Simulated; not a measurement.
Method: DFT PBE, scalar-relativistic, plane waves, PAW. Cutoff 420 eV, Γ-centred 6×10×6 mesh (5-atom cell), Gaussian smearing of 0.10 eV, no spin polarisation.

Formation energies are uncorrected and count from the elements' standard states at the same level.

Question: Give a relaxed trial structure of a monoclinic metal that holds Hf and 1 more element, with a formation energy near −0.73 eV/atom and a density near 12.96 g/cm³, in a cell of 5 atoms.

Answer: Hf4N, space group P2/m (No. 10). Around Hf on its first site lie 2 N at 2.23 Å and 12 Hf at 3.09–3.30 Å; around Hf on its second site lie 1 N at 2.28 Å and 12 Hf at 3.16–3.30 Å; N is surrounded by 6 Hf at 2.23–2.28 Å.

```cif
data_structure
_symmetry_space_group_name_H-M 'P2/m'
_symmetry_Int_Tables_number 10
_cell_length_a 5.1488
_cell_length_b 3.2212
_cell_length_c 5.6256
_cell_angle_alpha 90.000
_cell_angle_beta 90.198
_cell_angle_gamma 90.000
_cell_volume 93.30
loop_
_atom_site_label
_atom_site_type_symbol
_atom_site_symmetry_multiplicity
_atom_site_Wyckoff_symbol
_atom_site_fract_x
_atom_site_fract_y
_atom_site_fract_z
_atom_site_occupancy
Hf1 Hf 2 n 0.24572 0.50000 0.15874 1
Hf2 Hf 2 m 0.74302 0.00000 0.32897 1
N1 N 1 a 0.00000 0.00000 0.00000 1
```

| Quantity | Value |
| --- | --- |
| Volume per atom | 18.66 Å³ |
| Density | 12.96 g/cm³ |
| Formation energy | −0.73 eV/atom |
| Gap on the 6×10×6 mesh of the 5-atom cell | 0 eV (a metal) |

The structure comes from a proposed guess, relaxed at this level; another structure or a mixture of phases may lie lower. The answer needn't be unique; the calculation gave this one.

Spin–orbit coupling, which can matter for Hf, is left out. Symmetry constrained the relaxation, so the result can be a saddle point.

Timing: of two of the runs behind this (PBE cell relaxation; inputs of 5 atoms), the shorter took 11 s of wall time and the longer 1.7 min, on one thread of AMD EPYC 9R45 (Zen 5). Launch command: `dft run input.yaml --threads 1 --pin off --max-ram 2560MiB --backend cpu --events-out ev --progress --plain --runs-dir out`. The hosts were shared, and the program was a development build.
